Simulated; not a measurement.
Ni: pressure and energy change per atom against volume scale

All results are calculated. Plane-wave DFT, scalar-relativistic PAW made under PBE with cores redone for the functional, no dispersion; the given relaxed cell is scaled uniformly, energy at zero smearing counts from the unscaled cell, pressure at the given Fermi-Dirac smearing is positive in compression.

The cell before it is scaled or strained (space group P6_3/mmc, No. 194):
```
Ni
1.0
      2.4881     0.0000     0.0000
     -1.2441     2.1548     0.0000
      0.0000     0.0000     4.0778
Ni
2
Direct
  0.33333 0.66667 0.25000
  0.66667 0.33333 0.75000
```

Settings of every row: spin polarised yes; functional PBE; wave cutoff 420 eV; smearing width 0.05 eV; k mesh 24x24x13.

Atom:
| element | starting moment (Bohr magneton) |
| --- | --- |
| Ni | 0.69 |
| Ni | 0.69 |

Limits: the cell comes from a prototype or a list of computed structures and needn't be the stable phase.

| row | volume scale | V (Å³/atom) | pressure (GPa) | energy change per atom (meV) | largest site moment (Bohr magneton) |
| --- | --- | --- | --- | --- | --- |
| 1 | 0.88 | 9.62 | 34.19 | 122.16 | 0.64 |
| 2 | 0.92 | 10.057 | 19.99 | 49.35 | 0.66 |
| 3 | 0.96 | 10.494 | 8.78 | 11.04 | 0.67 |
| 4 | 1.04 | 11.369 | ? | ? | ? |
| 5 | 1.08 | 11.806 | -12.62 | 38.12 | 0.71 |
| 6 | 1.12 | 12.243 | -16.96 | 79.15 | 0.72 |

Question: what pressure and energy change per atom should row 4 give?

Worked fit of pressure. Take u = (V_r/V)^(2/3) − 1 with V_r = 10.494 Å³ an atom, which is twice the finite (Eulerian) strain; such expansions in the strain, on which the Birch-Murnaghan equation of state is built, carry the rest volume and the bulk modulus. The shown rows have u = 0.05969, 0.02876, 0, -0.07553, -0.09766. Least squares give pressure = 8.791 + 363.08 × u + 1028.5 × u² GPa; a straight line predicts inner rows, each left out in turn, worse (root mean square 2.7 against 0.17 GPa). The rows lie off it by 0.06, -0.09, -0.01, 0.15, -0.10 (root mean square 0.094 GPa). The pressure vanishes at u = -0.0261, or V = 10.92 Å³ an atom, and there the bulk modulus at fixed shape and fractions is B = −V dP/dV = (2/3)(1 + u) dP/du = 201 GPa. Letting shape and atoms relax would as a rule lower it, by much in layered, chain or molecular crystals. The withheld row has u = -0.05199, so the fit gives 8.791 + 363.08 × (-0.05199) + 1028.5 × (-0.05199)² = -7.31 GPa.

The calculation gave -7.09 GPa. The fit lies 0.22 GPa (3.1 % of the value, 0.43 % of the column's range) below it; its largest miss of a shown row is 0.15 GPa.

Worked fit of energy change per atom. Take u = (V_r/V)^(2/3) − 1 with V_r = 10.494 Å³ an atom, which is twice the finite (Eulerian) strain; such expansions in the strain, on which the Birch-Murnaghan equation of state is built, carry the rest volume and the bulk modulus. The shown rows have u = 0.05969, 0.02876, 0, -0.07553, -0.09766. Least squares give energy change per atom = 11.135 + 883.16 × u + 16248.1 × u² meV; a straight line predicts inner rows, each left out in turn, worse (root mean square 43 against 1.1 meV). The rows lie off it by 0.42, -0.62, -0.10, 1.00, -0.70 (root mean square 0.64 meV). The withheld row has u = -0.05199, so the fit gives 11.135 + 883.16 × (-0.05199) + 16248.1 × (-0.05199)² = 9.14 meV.

The calculation gave 10.54 meV. The fit lies 1.40 meV (13 % of the value, 1.3 % of the column's range) below it; its largest miss of a shown row is 1.00 meV.

The other values of row 4: largest site moment 0.7 Bohr magneton.

Time and hardware: 7 timed runs behind this (PBE equation of state; inputs of 2 atoms) needed 49 to 61 s of wall time each (median 56 s), on one thread (processor not recorded). The program was a development build.
